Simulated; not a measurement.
# SrHfN2 (ordering on rocksalt) under strain

An ordered 4-atom cell of SrHfN2 on the rocksalt lattice (R-3m), relaxed with r2SCAN in a plane-wave code. Space group R-3m (No. 166), trigonal; conventional cell a = 3.341 Å, c = 17.711 Å, 14.27 Å³ an atom. Sr is surrounded by 6 N at 2.63 Å; Hf is surrounded by 6 N at 2.26 Å; N is surrounded by 3 Hf at 2.26 Å and 3 Sr at 2.63 Å.

The axes x, y and z are those of this cell:
```
Sr Hf N
1.0
     1.67060    0.96452    5.90375
    -1.67060    0.96452    5.90375
     0.00000   -1.92904    5.90375
Sr Hf N
1 1 2
Direct
  0.00000 0.00000 0.00000
  0.50000 0.50000 0.50000
  0.23280 0.23280 0.23280
  0.76720 0.76720 0.76720
```

Unstrained: With r2SCAN the valence top lies at Γ and the conduction bottom at F, 0.632 eV higher; the smallest vertical gap, at F, is 1.232 eV. The HSE06 gap is indirect, 1.187 eV (Γ to F), below the direct gap of 1.850 eV at F. Meshes: r2SCAN 8×8×8, HSE06 6×6×6. Strains are changes of length per length. After each strain the atoms were relaxed again with r2SCAN within the symmetry that the strain leaves, so tilts or polar shifts that break it weren't tested; points keep the names that they have in the unstrained zone. The calculation is spin-unpolarised, and the structure need not be a phase that has been made.

Changes of the least gap in eV (an overlap counts as a negative gap):
```
                                                      strain  volume change (%)  space group  r2SCAN   HSE06  energy rise, r2SCAN (meV/atom)
epitaxial -1.0 % in the xy plane, free normal strain +0.40 %               -1.6         R-3m  -0.071  -0.071                             3.6
epitaxial +0.5 % in the xy plane, free normal strain -0.20 %               +0.8         R-3m  +0.033  +0.033                             0.9
                                     uniaxial +4.0 % along z               +4.0         R-3m  -0.077  -0.078                            25.2
                            isotropic -2.5 % on every length               -7.3         R-3m  -0.145  -0.146                            45.6
```

Epitaxial -1.0 % in the xy plane, free normal strain +0.40 %. HSE06: the gap goes from 1.187 to 1.116 eV (-0.071 eV); with r2SCAN the top three valence levels at Γ, grouped 2+1 from the top over 198 meV, become 2+1 over 256 meV. Stress change with r2SCAN, compression positive: xx +4.10, yy +4.10, zz 0.00 GPa.

Epitaxial +0.5 % in the xy plane, free normal strain -0.20 %. HSE06: the gap goes from 1.187 to 1.220 eV (+0.033 eV); with r2SCAN the top three valence levels at Γ, grouped 2+1 from the top over 198 meV, become 2+1 over 169 meV. Stress change with r2SCAN, compression positive: xx -1.94, yy -1.94, zz 0.00 GPa.

Uniaxial +4.0 % along z, other directions held. HSE06: the gap goes from 1.187 to 1.109 eV (-0.078 eV); with r2SCAN the top three valence levels at Γ, grouped 2+1 from the top over 198 meV, become 2+1 over 399 meV. Stress change with r2SCAN, compression positive: xx -2.21, yy -2.21, zz -13.79 GPa.

Isotropic -2.5 % on every length. HSE06: the gap goes from 1.187 to 1.041 eV (-0.146 eV); with r2SCAN the top three valence levels at Γ, grouped 2+1 from the top over 198 meV, become 2+1 over 165 meV. Stress change with r2SCAN, compression positive: xx +14.70, yy +14.70, zz +15.50 GPa. For HSE06, dE_g/d ln V = 1.9 eV over this step.

Spin-orbit coupling is left out, which matters wherever the heavy atoms make up the band edges.

The splittings at Γ are without spin-orbit coupling, which regroups them where it is of like size or larger.

Wall-clock times with 4 atoms in the input: r2SCAN single point (5 runs), 8.9 to 10 s each; HSE06 single point (5 runs), 4.1 to 4.5 min each. They ran on 4 threads of Intel Xeon at 2.5 GHz (Skylake/Cascade Lake). Launch command: `dft run input.yaml --threads 4 --pin off --max-ram 4608MiB --backend cpu --events-out ev --progress --plain --runs-dir out`. The times give a sense of scale, and aren't a controlled comparison. The hosts were shared with other jobs. The program was a development build.
